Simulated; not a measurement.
In3GaP4: balancing the decomposition

All numbers below come from an electronic-structure code, DFT PBE, scalar-relativistic, plane waves, PAW. Settings: cutoff 420 eV, Γ-centred meshes spaced at most about 0.3 Å⁻¹ (2π included), Gaussian smearing. No spin polarisation.

Formation energies are uncorrected and refer to the elements' standard structures at the same level. The references include black phosphorus.

All energies are static (0 K, no zero-point motion). The reference form of P is held partly by dispersion forces, which this level lacks.

A trial structure of In3GaP4 (reached from: In and Ga ordered on zinc blende sites; relaxed: space group P-43m (No. 215), a = 5.846 Å) has a formation energy of -0.275 eV/atom. At its composition the lowest mixture among the elements and 7 reference phases computed alike (others may be missing) consists of these:

```
      phase             source  ΔE_f (eV/atom)
GaP (F-43m)  Materials Project          -0.432
InP (F-43m)  Materials Project          -0.245
```

Problem. Write the balanced decomposition and find its energy per atom, per formula unit and per mole of formula units.

Solution. Balancing In, Ga and P gives In3GaP4 → GaP + 3 InP. The left side holds 8 atoms, and the products take 2/8 (GaP) and 6/8 (InP) of them. The mixture therefore lies at 2/8 × (-0.432) + 6/8 × (-0.245) = -0.292 eV/atom. The reaction energy is -0.292 − (-0.275) = -0.017 eV/atom. Times 8 atoms that is -0.136 eV per In3GaP4, and times 96.485 it is -13 kJ per mole of In3GaP4. Decomposition is downhill, so the trial structure is unstable against this mixture. A margin this small is within the errors of the functional.
